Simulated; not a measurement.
## Relaxing niobium (dhcp)

These are results of an electronic-structure code, DFT, revPBE, plane waves (420 eV) with PAW, scalar-relativistic, not measurements. (PAW data from PBE, frozen cores regenerated.)

k-point mesh 12×12×4, Fermi-Dirac smearing 0.1 eV, no spin polarisation. Cell and atoms relax.

Starting structure:

```
Nb
1.0
     2.94032    0.00000    0.00000
    -1.47016    2.54639    0.00000
     0.00000    0.00000    9.60308
Nb
4
Cartesian
  0.0000 0.0000 0.0000
  0.0000 0.0000 4.8015
  0.0000 1.6976 2.4008
  1.4702 0.8488 7.2023
```

Question: The pressure at the start is 9.4 GPa. By how much does the volume change?

Answer: From 17.98 to 18.92 Å³ per atom, 5.3 %. The final cell has a = 2.879 Å, c = 10.544 Å (c/a = 3.662).

Question: How much energy does the relaxation gain?

Answer: 63.7 meV per atom.

Path of the relaxation (the plane waves are chosen anew near the end, which can shift the energy a little):

| step | E − E(final) (meV/atom) | V (Å³/atom) | P (GPa) | max force (eV/Å) |
| --- | --- | --- | --- | --- |
| 0 | 63.67 | 17.975 | 9.40 | 0.000 |
| 1 | 54.28 | 19.982 | -7.45 | 0.000 |
| 2 | 26.96 | 19.101 | -1.13 | 0.000 |
| 3 | 17.14 | 18.842 | 0.86 | 0.000 |
| 4 | 5.59 | 18.523 | 3.55 | 0.000 |
| 5 | 1.69 | 18.831 | 0.73 | 0.000 |
| 6 | 0.28 | 18.915 | 0.07 | 0.000 |
| 7 | 0.27 | 18.924 | 0.00 | 0.000 |
| 8 | 0.00 | 18.924 | 0.00 | 0.000 |

The revPBE relaxation behind this (4 atoms in its input) took 26 s on 2 threads (processor not recorded). The program was a development build.
